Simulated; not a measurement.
# Charge transition levels of a Te vacancy in rocksalt SnTe

Supercell of 63 atoms (a = 12.569 Å, b = 12.569 Å, c = 12.569 Å, α = 90.00°, β = 90.00°, γ = 90.00°), the single k point (¼, ¼, ¼) without its symmetry partners, the program with PAW and plane waves, without spin–orbit coupling. Each charge state was relaxed with PBEsol; other functionals are single points on PBEsol atoms; where several starts ran, each row takes the lowest. The valence top and gap of the host come from the perfect supercell at Γ, which can miss a band edge that doesn't fold there. Energies hold the monopole and alignment terms (assumed dielectric constant 400) and put the Fermi level at the host's valence top.

PBEsol (host gap 0.17 eV):

| charge | energy less that of q = +2 (eV) | moment (μB) | nearest atoms to the placed atom or the middle of the vacant sites (Å) |
| --- | --- | --- | --- |
| +2 | 0.000 | 0.0 | Sn 3.01, Sn 3.02, Sn 3.02, Sn 3.36, Sn 3.36, Sn 3.37 |
| +1* | -0.103 | 0.0 | Sn 3.02, Sn 3.04, Sn 3.06, Sn 3.06, Sn 3.07, Sn 3.08 |
| 0 | -0.472 | 0 (no spin) | Sn 2.38, Sn 2.82, Sn 2.87, Sn 3.16, Sn 3.20, Sn 3.27 |

Task: Where do the PBEsol transition levels lie? A level (q/q′) is [E(q′) − E(q)]/(q − q′).

Result: Among the charges computed, from the valence top: (+2/0) at -0.24 eV, below the gap.

r²SCAN (host gap 0.02 eV):

| charge | energy less that of q = +2 (eV) | moment (μB) | nearest atoms to the placed atom or the middle of the vacant sites (Å) |
| --- | --- | --- | --- |
| +2* | 0.000 | 0.0‡ | Sn 3.01, Sn 3.02, Sn 3.02, Sn 3.36, Sn 3.36, Sn 3.37 |
| +1* | -0.388 | 0.9 | Sn 3.02, Sn 3.04, Sn 3.06, Sn 3.06, Sn 3.07, Sn 3.08 |
| 0 | -1.108 | 0 (no spin) | Sn 2.38, Sn 2.82, Sn 2.87, Sn 3.16, Sn 3.20, Sn 3.27 |

Task: Where do the r²SCAN transition levels lie? A level (q/q′) is [E(q′) − E(q)]/(q − q′).

Result: Among the charges computed, from the valence top: (+2/0) at -0.55 eV (with a starred state), below the gap.

* the charge sits partly or wholly in a band of the host, so this cell can't place a level with this state, and a match or miss with it says little.

A level within a few tenths of an eV of an edge may be shallow, or near the edge only because that functional's gap is too small. A cell of this size at one k point can't place a shallow carrier.

Each state relaxed from few starts and may have missed a lower structure; the nearest atoms show where the structure changes with the charge.

r²SCAN closes or nearly closes the host's gap, so its charge states and levels have no sound basis.

The alignment term reaches 0.45 eV here, and the levels are uncertain by a good part of that.

Spin–orbit coupling would shift the host's band edges by tenths of an eV or more.

A level outside the gap means that one of its two charge states isn't stable for a Fermi level in the gap, in this cell.

‡ the moment ended far from its start, and no run at another spin was made to compare.

Taken at face value, the PBEsol level at -0.24 eV favours the neutral vacancy over the doubly positive one throughout the gap, but it lies too close to the valence edge to settle the matter. It also runs against the usual picture of a tellurium vacancy in SnTe as a double donor. Removing a neutral Te atom leaves behind two electrons that the anion p shell would have taken up, and these should enter Sn p-derived states near the conduction band. The likely cause of the discrepancy is the placement of the charged cell's energy relative to the host valence top, an error that counts heavily in so narrow a gap.

The structures suggest a further contribution. In the neutral state one Sn sits only 2.38 Å from the vacant site, against 3.01 Å for the closest in the +2 state. The two retained electrons probably draw it inward through Sn–Sn bonding, which would stabilise the neutral state and lower the level. Distances to the vacant site alone don't establish such a bond.

Wall time of the runs: PBEsol single point (4 runs, 2 to 64 atoms), 2.7 to 24 s each on 2 to 8 threads, plus one NVIDIA GB300 or H100 GPU for 3 of the runs; r2SCAN single point (7 runs, 2 to 64 atoms), 4.6 to 30 s each on 2 to 11 threads, plus one NVIDIA GB200 or GB300 or H100 GPU for 6 of the runs; PBEsol relaxation (3 runs, 63 atoms), 14 to 23 s each on one NVIDIA GB200 or H100 GPU, with 8 to 11 threads. They ran on 2 to 11 threads of AMD EPYC 7R13 or Arm Neoverse V2 (where recorded), plus one NVIDIA GB200 or GB300 or H100 GPU for 12 of the runs. Launch command of the longest: `dft run in.yaml --threads 4 --pin off --max-ram 42750MiB --runs-dir r --events-out ev --progress --plain --backend cuda --devices 0, --max-vram 37GiB`. The times give a sense of scale, and aren't a controlled comparison. Some machines were shared, and the program was a development build.
